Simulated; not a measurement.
# KYbS2: settings compared

The input file (plane waves):

```yaml
crystal:
  lattice:
    - [1.956416, 3.388604, 0.0]
    - [-1.956416, 3.388604, 0.0]
    - [0.0, -2.259069, 7.424016]
  atoms:
    - { symbol: Yb, position: [0.5, 0.5, 0.5] }
    - { symbol: S, position: [0.2308, 0.2308, 0.6924] }
    - { symbol: S, position: [0.7692, 0.7692, 0.3076] }
    - { symbol: K, position: [0.0, 0.0, 0.0] }
  symmetry: { tolerance: 0.0003 }
kpoints:
  mp_grid: { grid: [5, 5, 5], shift: [0, 0, 0] }
magnetization:
  spin_polarized: false
scf:
  occupations: { method: fermi_dirac }
hamiltonian:
  pseudopotentials: { kind: paw }
  xc: pbe
basis:
  ecutwfc: 420
output:
  forces: true
  stress: true
  eigenvalues: true
```

The command:

```bash
dft run input.yaml --threads 1 --pin off --max-ram 2560MiB --backend cpu --events-out ev --progress --plain --runs-dir out
```

Origin of the cell: a known structure type with other elements, at an estimated volume, so it need not be a known compound.

The smearing width isn't typed, so it takes its default of 0.1 eV.

Output of this run (shortened):

```
SCF iter   1: F=—  HF=-17143.323843 eV  Δρ=1.31e-3  dr2=1.75e-3
SCF iter   2: F=—  HF=-17143.324060 eV  Δρ=5.02e-3  dr2=2.68e-2
SCF iter   3: F=—  HF=-17143.321599 eV  Δρ=1.75e-3  dr2=2.83e-3
SCF iter   4: F=—  HF=-17143.321781 eV  Δρ=2.20e-3  dr2=5.35e-3
SCF iter   5: F=—  HF=-17143.321561 eV  Δρ=1.58e-3  dr2=2.65e-3
SCF iter   6: F=—  HF=-17143.321427 eV  Δρ=9.30e-4  dr2=9.40e-4
SCF iter   7: F=—  HF=-17143.321363 eV  Δρ=1.57e-4  dr2=2.39e-5
SCF iter   8: F=—  HF=-17143.321331 eV  Δρ=4.04e-5  dr2=1.60e-6
SCF iter   9: F=-17143.321331 eV  HF=-17143.321331 eV  Δρ=1.16e-5  dr2=7.31e-8
SCF 1 converged in 9 iterations: F = -17143.321331 eV  dr2 = 7.31e-8
SCF converged after 9 iterations
Free energy (F): -17143.321331 eV
Harris-Foulkes:  -17143.321331 eV  (|F-HF|=8.86e-9)
Internal energy: -17143.126143 eV  (E = F + TS)
E sigma→0 (E₀):  -17143.223737 eV
Entropy (-TS):   -0.195188 eV (-48.797 meV/atom)
Fermi energy:    7.076853 eV
--- Per-component energies (eV) ---
  E_band       = -131.879537
  E_kinetic    = 837.535866
  E_local      = -8544.560149  (includes V_loc(G=0)·N_el)
  E_nonlocal   = 590.900846
  E_hartree    = 3716.874703
  E_xc         = -500.992518
  E_vxc        = -553.993025  (∫ρ·V_xc dr)
  E_paw        = -9320.055860  (= ΣΔE_a)
  E_vpaw       = 104.463174  (= ΣTr[D̂ρ^β])
  E_aug_tail   = 0.000002  (compensation charges beyond the density's cutoff)
  E_ewald      = -3922.829033
  E_smearing   = -0.195188  (= −TS)
  Σ components = -17143.321331   (vs F -17143.321331, Δ=0.00e0)
--- Forces (eV/Å), atoms counted from 1 ---
  atom   1  Yb    -0.000000    -0.000000     0.000000
  atom   2  S      0.000000     0.000000     0.677816
  atom   3  S     -0.000000    -0.000000    -0.677816
  atom   4  K      0.000000    -0.000000     0.000000
  max |Σ_I F_I| component: 0.0 eV/Å
--- Stress (GPa, compression-positive) ---
        4.096331      -0.000000       0.000000
       -0.000000       4.096331      -0.000000
        0.000000      -0.000000       2.125876
  P = ⅓ Tr σ = 3.4395 GPa (34.395 kbar)
```

The same input was run again with these changes:

1. `scf.occupations.width` default → 0.15; `scf.convergence.dr2_threshold` default → 1.0e-05; `scf.eigensolver.kind` default → davidson; `basis.precision` default → f64
2. `kpoints.mp_grid.grid` [5, 5, 5] → [3, 3, 3]
3. `scf.initial_density.chi_scale` default → 0.1; `scf.algorithm` default → density_mixing; `basis.ecutwfc` 420 → "250 eV"
4. `scf.occupations.width` default → 0.01; `kpoints.mp_grid.grid` [5, 5, 5] → [8, 8, 8]; `basis.ecutrho_ratio` default → 4

```tsv
run	end	SCF iterations	P (GPa)	max force component (eV/Å)	moment (μB)	ΔE(σ→0) (meV/atom)
base	converged	9	3.44	0.678	–	0
1	converged	7	3.55	0.691	–	-5.79
2	converged	9	3.52	0.684	–	1.96
3	converged	14	5.01	0.873	–	493.17
4	converged	10	3.28	0.651	–	6.35
```

Energies are compared only where functional, datasets, charge and starting cell are the same.

Not properties of the system: run 1 (too coarse or loose: `scf.convergence.dr2_threshold` = 1.0e-05), run 3 (too coarse or loose: `basis.ecutwfc` = "250 eV").

Caveats of the base run: f shells without a U or exact exchange are poorly placed; no spin polarisation, so a magnetic state may lie lower; no spin-orbit coupling, though heavy elements are present; the k mesh is coarse if the cell is a metal.

Run 1: the SCF threshold is loose for forces.
Run 3: the cutoff lies below the datasets' advice.

Time of the base run: 2.9 s on 1 thread of Intel(R) Xeon(R) Platinum 8488C (Sapphire Rapids), on a shared host, peak memory 0.41 GiB, from the program's own first density.
